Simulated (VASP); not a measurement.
# Sn5S8 in VASP: further runs, part 2 of 2

VASP 6.6.1. Earlier steps stand in the parts before.

## (4) Single point, PBE

Input file INCAR:

```
SYSTEM = Sn5S8
PREC = Accurate
ENCUT = 520
EDIFF = 1E-6
ISMEAR = 0
SIGMA = 0.02
LREAL = .FALSE.
LASPH = .TRUE.
NELM = 100
ALGO = Fast
ISIF = 2
LWAVE = .FALSE.
LCHARG = .TRUE.
GGA = PE
LELF = .TRUE.
LVHAR = .TRUE.
NBANDS = 71
```

Input file KPOINTS:

```
Automatic mesh
0
G
  2 2 1
  0 0 0
```

Input file POSCAR:

```
Sn5S8
1.0
    7.4000000000      0.0000000000      0.0000000000
   -3.7000000000      6.4085880000      0.0000000000
    0.0000000000      0.0000000000     14.9000000000
Sn S
5 8
Direct
   -0.0088748484     -0.0058278048      0.1520485235
   -0.0089263218      0.5004311402      0.1647603356
    0.4871710073     -0.0220736612      0.1533880537
    0.4932178461      0.4966927192      0.1653435570
    0.1171795653      0.2508902117      0.3783921477
    0.3195519900      0.1565872233      0.2670862416
    0.1620111327      0.3375657789      0.0629724161
    0.3123995382      0.6472063737      0.2729283221
    0.1574451526      0.8212330080      0.0581330201
    0.8263605914      0.1652963180      0.2658514094
    0.6566208222      0.3225229957      0.0669373826
    0.8304548041      0.6787623108      0.2643583221
    0.6536937439      0.8191250553      0.0566593289
```

Potentials or basis: VASP PAW PBE potentials, release 64 (Sn_d, S).

Launch:

```console
cat potpaw_PBE.64/Sn_d/POTCAR potpaw_PBE.64/S/POTCAR > POTCAR
mpirun -np 1 vasp_std > vasp.out
```

OUTCAR:

```text
SYSTEM = Sn5S8
   PREC = Accurate
   ENCUT = 520
   EDIFF = 1E-6
   ISMEAR = 0
   LREAL = .FALSE.
   LASPH = .TRUE.
   NELM = 100
   ISIF = 2
   GGA = PE

 ion  position               nearest neighbor table
   1  0.991  0.994  0.152-   7 2.57   9 2.59  13 2.59  12 2.62   6 2.71  10 2.74   2 3.66   3 3.67
                             4 3.69   4 3.72   3 3.73   2 3.75   5 3.75
   2  0.991  0.500  0.165-  11 2.59   9 2.60   8 2.62   7 2.62  10 2.62  12 2.63   3 3.61   1 3.66
                             4 3.67   4 3.73   1 3.75
   3  0.487  0.978  0.153-  13 2.53   9 2.55  11 2.56  10 2.75   8 2.77   6 2.79   4 3.59   2 3.61
                             1 3.67   1 3.73
   4  0.493  0.497  0.165-  11 2.61   7 2.61  12 2.62  13 2.63   6 2.66   8 2.66   3 3.59   2 3.67
                             1 3.69   1 3.72   2 3.73
   5  0.117  0.251  0.378-  10 2.55   6 2.55   8 2.99   1 3.75
   6  0.320  0.157  0.267-   5 2.55   4 2.66   1 2.71   3 2.79
   7  0.162  0.338  0.063-   1 2.57   4 2.61   2 2.62
   8  0.312  0.647  0.273-   2 2.62   4 2.66   3 2.77   5 2.99
   9  0.157  0.821  0.058-   3 2.55   1 2.59   2 2.60
  10  0.826  0.165  0.266-   5 2.55   2 2.62   1 2.74   3 2.75
  11  0.657  0.323  0.067-   3 2.56   2 2.59   4 2.61
  12  0.830  0.679  0.264-   4 2.62   1 2.62   2 2.63
  13  0.654  0.819  0.057-   3 2.53   1 2.59   4 2.63

  LATTYP: Found a hexagonal cell.
 ALAT       =     7.4000000000
 C/A-ratio  =     2.0135135135

  Lattice vectors:

 A1 = (   7.4000000000,   0.0000000000,   0.0000000000)
 A2 = (  -3.7000000000,   6.4085880000,   0.0000000000)
 A3 = (   0.0000000000,   0.0000000000,  14.9000000000)

Analysis of symmetry for initial positions (statically):
=====================================================================
 Subroutine PRICEL returns:
 Original cell was already a primitive cell.

 Routine SETGRP: Setting up the symmetry group for a
 hexagonal supercell.

 Subroutine GETGRP returns: Found  1 space group operations
 (whereof  1 operations were pure point group operations)
 out of a pool of 24 trial point group operations.

The static configuration has the point symmetry C_1 .

Analysis of symmetry for dynamics (positions and initial velocities):
=====================================================================
 Subroutine PRICEL returns:
 Original cell was already a primitive cell.

 Routine SETGRP: Setting up the symmetry group for a
 hexagonal supercell.

 Subroutine GETGRP returns: Found  1 space group operations
 (whereof  1 operations were pure point group operations)
 out of a pool of 24 trial point group operations.

The dynamic configuration has the point symmetry C_1 .

 Subroutine INISYM returns: Found  1 space group operations
 (whereof  1 operations are pure point group operations),
 and found     1 'primitive' translations

----------------------------------------------------------------------------------------

                                     Primitive cell

  volume of cell :     706.6109

  direct lattice vectors                    reciprocal lattice vectors
     7.400000000  0.000000000  0.000000000     0.135135135  0.078020307  0.000000000
    -3.700000000  6.408588000  0.000000000     0.000000000  0.156040613  0.000000000
     0.000000000  0.000000000 14.900000000     0.000000000  0.000000000  0.067114094

  length of vectors
[... 72 lines left out ...]
   NGXF,Y,Z  is equivalent  to a cutoff of  25.16, 25.16, 24.99 a.u.
 SYSTEM =  Sn5S8
   PREC   = accura    normal or accurate (medium, high low for compatibility)
   ISTART =      0    job   : 0-new  1-cont  2-samecut
   ICHARG =      2    charge: 1-file 2-atom 10-const
   ISPIN  =      1    spin polarized calculation?
   LNONCOLLINEAR =      F non collinear calculations
   LSORBIT =      F    spin-orbit coupling
   LASPH  =      T    aspherical Exc in radial PAW
   ENCUT  =  520.0 eV  38.22 Ry    6.18 a.u.  13.76 13.76 27.70*2*pi/ulx,y,z
   NELM   =    100;   NELMIN=  2; NELMDL= -5     # of ELM steps
   EDIFF  = 0.1E-05   stopping-criterion for ELM
   LREAL  =      F    real-space projection
   EDIFFG = 0.1E-04   stopping-criterion for IOM
   NSW    =      0    number of steps for IOM
   IBRION =     -1    ionic relax: 0-MD 1-quasi-New 2-CG
   NFREE  =      0    steps in history (QN), initial steepest desc. (CG)
   ISIF   =      2    stress and relaxation
   ISYM   =      2    0-nonsym 1-usesym 2-fastsym
   POTIM  = 0.5000    time-step for ionic-motion
   TEBEG  =    0.0;   TEEND  =   0.0 temperature during run
   PSTRESS=    0.0 pullay stress
   NELECT =     118.0000    total number of electrons
   NUPDOWN=      -1.0000    fix difference up-down
   EMIN   =  10.00;   EMAX   =-10.00  energy-range for DOS
   EFERMI =   0.00;   METHOD = LEGACY
   ISMEAR =     0;   SIGMA  =   0.02  broadening in eV -4-tet -1-fermi 0-gaus
   EFERMI_NEDOS =   21; number of points for ismear=-14 and -15
   IALGO  =     68    algorithm
   IMIX   =      4    mixing-type and parameters
     AMIX     =   0.40;   BMIX     =  1.00
     AMIX_MAG =   1.60;   BMIX_MAG =  1.00
  volume/ion in A,a.u.               =      54.35       366.80
  Fermi-wavevector in a.u.,A,eV,Ry     =   0.901520  1.703626 11.057977  0.812738
  Thomas-Fermi vector in A             =   2.024611
   LORBIT       =      0    0 simple, 1 ext, 2 COOP (PROOUT), +10 PAW based schemes
   GGA     = PE    functional components
   LHFCALC =     F    Hartree Fock is set to
   AEXX    =    0.0000 exact exchange contribution
   IVDW    =     0    specifies the selected vdW correction
   LEPSILON=     F    determine dielectric tensor
   LRPA    =     F    only Hartree local field effects (RPA)
 non-spin polarized calculation
 RMM-DIIS sequential band-by-band and
 Gauss-broadening in eV      SIGMA  =   0.02
  energy-cutoff  :      520.00
  volume of cell :      706.61
 maximum number of plane-waves:     19030
 NGX is ok and might be reduce to    56
   NGX = 27   NGY = 27   NGZ = 55

 number of electron     118.0000013 magnetization

 Free energy of the ion-electron system (eV)
  ---------------------------------------------------
  ext. energy  EPLUGINS =         0.00000000
  ---------------------------------------------------
  free energy    TOTEN  =       -55.90812409 eV

  energy without entropy =      -55.90761216  energy(sigma->0) =      -55.90786813

 E-fermi :   0.0410     XC(G=0):  -4.8928

 val. band max:        0.0099379761   @ k =   0.5000   0.5000   0.0000
 cond. band min:       0.0719480919   @ k =   0.5000  -0.0000   0.0000
 fundamental gap:      0.0620101157
 Fermi energy:         0.0409550496

 k-point     1 :       0.0000    0.0000    0.0000
  band No.  band energies     occupation
      1     -22.1018      2.00000
      2     -22.0792      2.00000
      3     -22.0622      2.00000
      4     -22.0552      2.00000
      5     -22.0440      2.00000
      6     -22.0298      2.00000
[... 285 lines left out ...]
     70       4.3502      0.00000
     71       4.7371      0.00000

------------------------ aborting loop because EDIFF is reached ----------------------------------------

  FORCE on cell =-STRESS in cart. coord.  units (eV):
  Direction    XX          YY          ZZ          XY          YZ          ZX
  --------------------------------------------------------------------------------------
  -------------------------------------------------------------------------------------
  Total        6.2160147      4.7880668     -0.2822428     -0.1446460      1.3928450     -0.0374355
  in kB       14.0942599     10.8565151     -0.6399603     -0.3279720      3.1581520     -0.0848817
  external PRESSURE =       8.1036049 kB  Pullay stress =       0.0000000 kB

 VOLUME and BASIS-vectors are now :
 -----------------------------------------------------------------------------
  energy-cutoff  :      520.00
  volume of cell :      706.61
      direct lattice vectors                 reciprocal lattice vectors
     7.400000000  0.000000000  0.000000000     0.135135135  0.078020307  0.000000000
    -3.700000000  6.408588000  0.000000000     0.000000000  0.156040613  0.000000000
     0.000000000  0.000000000 14.900000000     0.000000000  0.000000000  0.067114094

 POSITION                                       TOTAL-FORCE (eV/Angst)
 -----------------------------------------------------------------------------------
      3.65589      6.37124      2.26552         0.003476     -0.038227      0.043872
      5.48235      3.20706      2.45493        -0.014439     -0.033195     -0.009169
     -0.01326      6.26713      2.28548         0.011392     -0.015251     -0.038304
      1.81205      3.18310      2.46362         0.009312     -0.041159     -0.012289
     -0.06117      1.60785      5.63804         0.009344      0.517028     -0.039364
      1.78531      1.00350      3.97958        -0.007853     -0.043138      0.027877
     -0.05011      2.16332      0.93829        -0.001913     -0.044796      0.009018
     -0.08291      4.14768      4.06663        -0.008200     -0.112732      0.034379
     -1.87347      5.26294      0.86618        -0.001197     -0.026489      0.023851
      5.50347      1.05932      3.96119        -0.007598     -0.028078      0.006257
      3.66566      2.06692      0.99737         0.008354     -0.019171     -0.025548
      3.63395      4.34991      3.93894        -0.007036     -0.095340     -0.037826
      1.80657      5.24943      0.84422         0.006358     -0.019453      0.017247
 -----------------------------------------------------------------------------------
    total drift:                               -0.000144     -0.000238      0.000715

  FREE ENERGIE OF THE ION-ELECTRON SYSTEM (eV)
  ---------------------------------------------------
  free  energy   TOTEN  =       -55.9081240899 eV

  energy  without entropy=      -55.9076121650  energy(sigma->0) =      -55.90786813
```

Wall time 8.2 min (1 thread of Intel Xeon Platinum 8488C (Sapphire Rapids), shared host); peak memory 0.75 GiB.

Results:

* Free energy: -55.9081 eV
* Largest force: 0.519 eV/Å
* Band gap on the k mesh: none (metal or under the smearing width)

Forces on the atoms (eV/Å):
```
Sn   0.003 -0.038  0.044
Sn  -0.014 -0.033 -0.009
Sn   0.011 -0.015 -0.038
Sn   0.009 -0.041 -0.012
Sn   0.009  0.517 -0.039
S   -0.008 -0.043  0.028
S   -0.002 -0.045  0.009
S   -0.008 -0.113  0.034
S   -0.001 -0.026  0.024
S   -0.008 -0.028  0.006
S    0.008 -0.019 -0.026
S   -0.007 -0.095 -0.038
S    0.006 -0.019  0.017
```

Caveat: the k mesh is coarse (spacing up to 0.49 Å⁻¹), so the values aren't converged.
